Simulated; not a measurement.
All numbers below come from DFT PBE, scalar-relativistic, plane waves, PAW. Settings: cutoff 420 eV, Γ-centred meshes spaced at most about 0.3 Å⁻¹ (2π included), Gaussian smearing. No spin polarisation in the final relaxations.

Temperature and zero-point effects are left out.

Two forms of Si3GeC4 were relaxed alike.

1.

```xyz
8
Lattice="3.1329 0.0000 0.0000 -1.5664 2.7131 0.0000 0.0000 0.0000 10.2747" Properties=species:S:1:pos:R:3 pbc="T T T"
Si    1.5664    0.9044    9.6767
Si    0.0000    1.8088    4.4527
Si    0.0000    0.0000    1.9258
Ge    0.0000    0.0000    7.0724
C     1.5664    0.9044    7.7829
C     0.0000    1.8088    2.5457
C     0.0000    0.0000    5.0686
C     0.0000    0.0000    0.0259
```

2.

```xyz
8
Lattice="3.1374 0.0000 0.0000 0.0000 3.1374 0.0000 0.0000 0.0000 8.8668" Properties=species:S:1:pos:R:3 pbc="T T T"
Si    0.0000    0.0000    6.6031
Si    0.0000    0.0000    2.2637
Si    1.5687    1.5687    4.4334
Ge    1.5687    1.5687    0.0000
C     1.5687    0.0000    1.1951
C     0.0000    1.5687    3.3477
C     1.5687    0.0000    5.5191
C     0.0000    1.5687    7.6717
```

Question: Which form is favoured at zero pressure, and by what margin per atom?

Answer: Cell 2 is lower, by 7 meV/atom. Cell 1 has space group P3m1 (No. 156), 10.9 Å³/atom and a gap of 1.80 eV on its mesh; cell 2 has Si and Ge ordered on zinc blende sites, space group P-4m2 (No. 115), 10.9 Å³/atom and a gap of 1.42 eV. In cell 1, around Si on its first site lie 4 C at 1.89–1.91 Å; around Ge lie 4 C at 1.94–2.00 Å; C on its first site is surrounded by 1 Si at 1.89 Å and 3 Ge at 1.94 Å; 5 more sites not described. In cell 2, Si on a site of symmetry 2mm is surrounded by 4 C at 1.90–1.91 Å; around Ge lie 4 C at 1.97 Å; C on its first site is surrounded by 2 Si at 1.90 Å and 2 Ge at 1.97 Å; 2 more sites not described. Both come from invented guesses.

Kohn–Sham gaps at this level usually fall short of measured ones. With atoms moved at random, P3m1 came back. Other cells relaxed within their symmetry can be saddle points.

Of two of the runs behind this (PBE cell relaxation; inputs of 8 atoms), the shorter took 59 s of wall time and the longer 66 s, on one thread of Arm Neoverse V1. Launch command: `dft run input.yaml --threads 1 --pin off --max-ram 2560MiB --backend cpu --events-out ev --progress --plain --runs-dir out`. The hosts were shared with other jobs. The program was a development build.
